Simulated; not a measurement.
RuP in the zincblende structure

Computed with an electronic-structure code (plane waves, PAW, 420 eV cutoff): PBE, scalar-relativistic, no spin polarisation, 12×12×12 k-mesh, Gaussian smearing of 0.05 eV; PAW files: the program's generated set soft_2.

```xyz
2
Lattice="0.0000 2.6052 2.6052 2.6052 0.0000 2.6052 2.6052 2.6052 0.0000" Properties=species:S:1:pos:R:3 pbc="T T T"
Ru    0.0000    0.0000    0.0000
P     1.3026    1.3026    1.3026
```

This is a trial structure made by placing the elements on a prototype's sites, so it needn't be the stable form.

The run above is the reference. The same cell was run again with other input settings; several of them aren't fit for production, so the rows show the settings' effect and aren't properties of the material.

```tsv
keys changed	outcome	ΔE (meV/atom)	P (GPa)	gap on the mesh (eV)	cell moment (μB)	largest force component (eV/Å)	SCF iterations	rough core-seconds	new warnings
none (reference)	converged	0.0	0.0	metal	–	0.000	–	–	–
hamiltonian.dispersion: "d4"	converged	–	-4.7	metal	–	0.000	6	4	–
hamiltonian.hubbard: {"sites": [{"species": "Ru", "l": "d", "u_eff": 5.0}], "double_counting": "fll"}	converged	–	-1.5	metal	–	0.000	8	6	filled band counts differ across k points
basis.ecutwfc: 420 → "550 eV"	converged	-1.7	0.0	metal	–	0.000	6	5	–
scf.n_extra_bands: 32; hamiltonian.xc: "pbe" → "rpbe"	converged	–	2.6	metal	–	0.000	6	6	–
scf.mixing.preconditioner: "resta"; scf.lower_state_search: "light"	converged	0.0	0.0	metal	–	0.000	6	6	–
scf.eigensolver.kind: "davidson"	converged	0.0	0.0	metal	–	0.000	6	6	–
```

These changes also left energy (to 0.1 meV/atom), pressure, gap, moment and forces as in the reference: scf.initial_density.chi_scale: 0.1; scf.lower_state_search: "off".

ΔE is the energy with the smearing extrapolated to zero. It is left out where the change alters the Hamiltonian or the spin treatment. The varied runs start from atomic densities (corrected by the program's trained start where that serves), with the default search for lower states unless a row changes it.

(1) What happens with these changes: scf.eigensolver.kind: "davidson"; hamiltonian.hubbard: {"sites": [{"species": "Ru", "l": "d", "u_eff": 8.0}], "double_counting": "amf"}?

Answer:

(1) outcome converged, P (GPa) 8.1, gap on the mesh (eV) metal, largest force component (eV/Å) 0.000, SCF iterations 9, rough core-seconds 9, new warnings filled band counts differ across k points.

Changing scf.eigensolver.kind only steers the path to self-consistency, so the energy stays within 0.5 meV/atom.

The pair part of a dispersion correction pulls inward (a three-body part mostly pushes out), and in metals and ionic crystals with large ions it often overbinds.

Of the reference: The cell is a metal with an odd number of electrons, and spin polarisation wasn't tried.

Hardware used for the timed runs behind this: 2 threads of Arm Neoverse V1. The hosts were shared, and the program was a development build.
